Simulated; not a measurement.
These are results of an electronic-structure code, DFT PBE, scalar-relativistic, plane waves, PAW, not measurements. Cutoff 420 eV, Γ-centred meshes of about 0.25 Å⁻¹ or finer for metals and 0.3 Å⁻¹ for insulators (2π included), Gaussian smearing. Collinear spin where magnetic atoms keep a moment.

Relaxed structures of Mg₄FeO₃, with energies over the first row. Coordination counts O atoms around Fe and Mg (those within 1.25 times the shortest such distance or 1.15 times the sum of covalent radii, 1.27 where that leaves under three; the shortest distance is added where it exceeds 1.18 times the sum of covalent radii; a slash parts the counts of unlike sites).

| # | form | sites | V (Å³/atom) | coordination | ΔE (meV/atom) | moments |
| --- | --- | --- | --- | --- | --- | --- |
| 1 | P4/nmm | Mg 2c, 2c, 2c, 2c; Fe 2c; O 2c, 2c, 2c | 11.6 | Mg 4 from 4.5 Å/5/6, Fe 1 | 0 | ferromagnetic moments up to 2.6 μB |
| 2 | P4mm | Mg 1a, 1b, 1a, 1a; Fe 1b; O 1b, 1a, 1b | 13.3 | Mg 5/6/8 from 4.4 Å, Fe 1 | 92 | ferromagnetic moments up to 2.6 μB |

A further structure, relaxed alike (ferromagnetic moments up to 2.4 μB):

```
CELL_PARAMETERS angstrom
2.67351 0.00000 0.00000
0.00000 2.67351 0.00000
0.00000 0.00000 12.16271
ATOMIC_POSITIONS crystal
Mg 0.00000 0.00000 0.82698
Mg 0.00000 0.00000 0.17302
Mg 0.00000 0.00000 0.39058
Mg 0.00000 0.00000 0.60942
Fe 0.50000 0.50000 0.00000
O 0.50000 0.50000 0.28103
O 0.50000 0.50000 0.50000
O 0.50000 0.50000 0.71897
```

Question: Place it among the others.

Answer: It is the highest, 478 meV/atom above row 1, with space group P4/mmm (No. 123) and 10.9 Å³/atom. Counting O atoms around Fe and Mg, this cell has Mg 4/8, Fe 2 from 3.4 Å and row 1 has Mg 4 from 4.5 Å/5/6, Fe 1. Mg on its first site is surrounded by 4 O at 2.30 Å, 5 Mg at 2.65–2.67 Å and 4 Fe at 2.83 Å; Mg on its second site has 8 O at 2.31 Å and 6 Mg at 2.65–2.67 Å; Fe has 4 Fe at 2.67 Å and 8 Mg at 2.83 Å; O on a site of symmetry 4mm is surrounded by 8 Mg at 2.30–2.31 Å and 5 O at 2.66–2.67 Å; 1 more site not described.

Weakly bound directions are ill-defined at this level, which has no dispersion term (P4mm), and this can change margins and order among such cells. No Hubbard U is applied to the 3d shell of Fe. Another magnetic order may lie lower. Cells relaxed within their symmetry can be saddle points.

Run times: 3 of the runs behind this (PBE cell relaxation; inputs of 8 to 16 atoms) took 4.3 to 13 min of wall time each, on one thread of Intel Xeon Platinum 8259CL (Skylake/Cascade Lake). Launch command: `dft run input.yaml --threads 1 --pin off --max-ram 2560MiB --backend cpu --events-out ev --progress --plain --runs-dir out`. The hosts were shared, so the times are rough. The program was a development build.
